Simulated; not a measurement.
All numbers below come from DFT PBE, scalar-relativistic, plane waves, PAW. All cells share a 420 eV cutoff and Γ-centred k meshes spaced about 0.3 Å⁻¹ or finer (0.25 for metals, 2π included). No spin polarisation.

Relaxed structures of Ga₂Sn₂O₃, with energies over the first row. Coordination counts O atoms around Ga and Sn (those within 1.25 times the shortest such distance or 1.15 times the sum of covalent radii, 1.27 where that leaves under three; a plus sign parts nearer from farther groups; the shortest distance is added where it exceeds 1.18 times the sum of covalent radii; a slash parts the counts of unlike sites).

```csv
#,form,sites,V (Å³/atom),coordination,ΔE (meV/atom)
1,R-3m,"Ga 6c; Sn 6c; O 6c, 3a",17.3,"Ga 3+3, Sn 3 from 4.1 Å",0
2,P4mm,"Ga 1a, 1b; Sn 1b, 1a; O 2c, 1b",20.0,"Ga 1/4, Sn 1+4/4+4 from 3.8 Å",189
```

A further structure, relaxed alike:

```cif
data_structure
_symmetry_space_group_name_H-M 'P 1'
_symmetry_Int_Tables_number 1
_cell_length_a 7.7827
_cell_length_b 7.7827
_cell_length_c 7.7827
_cell_angle_alpha 109.471
_cell_angle_beta 109.471
_cell_angle_gamma 109.471
_cell_volume 362.89
loop_
_atom_site_label
_atom_site_type_symbol
_atom_site_fract_x
_atom_site_fract_y
_atom_site_fract_z
_atom_site_occupancy
Ga1 Ga 0.50000 0.00000 0.44849 1
Ga2 Ga 0.44849 0.50000 0.00000 1
Ga3 Ga 0.00000 0.44849 0.50000 1
Ga4 Ga 0.05151 0.05151 0.05151 1
Sn1 Sn 0.00000 0.06309 0.50000 1
Sn2 Sn 0.06309 0.50000 0.00000 1
Sn3 Sn 0.43691 0.43691 0.43691 1
Sn4 Sn 0.50000 0.00000 0.06309 1
O1 O 0.12474 0.37474 0.75000 1
O2 O 0.25000 0.37526 0.12526 1
O3 O 0.12526 0.25000 0.37526 1
O4 O 0.37474 0.75000 0.12474 1
O5 O 0.37526 0.12526 0.25000 1
O6 O 0.75000 0.12474 0.37474 1
```

Task: Place it among the others.

Result: It falls between rows 1 and 2, 161 meV/atom above row 1, with space group I2_13 (No. 199) and 25.9 Å³/atom. Counting O atoms around Ga and Sn, this cell has Ga 3, Sn 3 and row 1 has Ga 3+3, Sn 3 from 4.1 Å. Ga is surrounded by 3 O at 2.22 Å; around Sn lie 3 O at 2.15 Å; O is surrounded by 2 Sn at 2.15 Å, 2 Ga at 2.22 Å and 4 O at 2.75 Å.

The k mesh leaves some 4 meV/atom of noise in the energy of each metallic cell. No dispersion correction is applied, so the spacing and binding between layers, chains or molecules are poorly described (R-3m), and this can change margins and order among such cells. Cells relaxed within their symmetry can be saddle points.

Run times: 3 of the runs behind this (PBE cell relaxation; inputs of 7 to 14 atoms) took 3.2 to 7.7 min of wall time each, on one thread of Arm Neoverse V2. Launch command: `dft run input.yaml --threads 1 --pin off --max-ram 2560MiB --backend cpu --events-out ev --progress --plain --runs-dir out`. The hosts were shared, and the program was a development build.
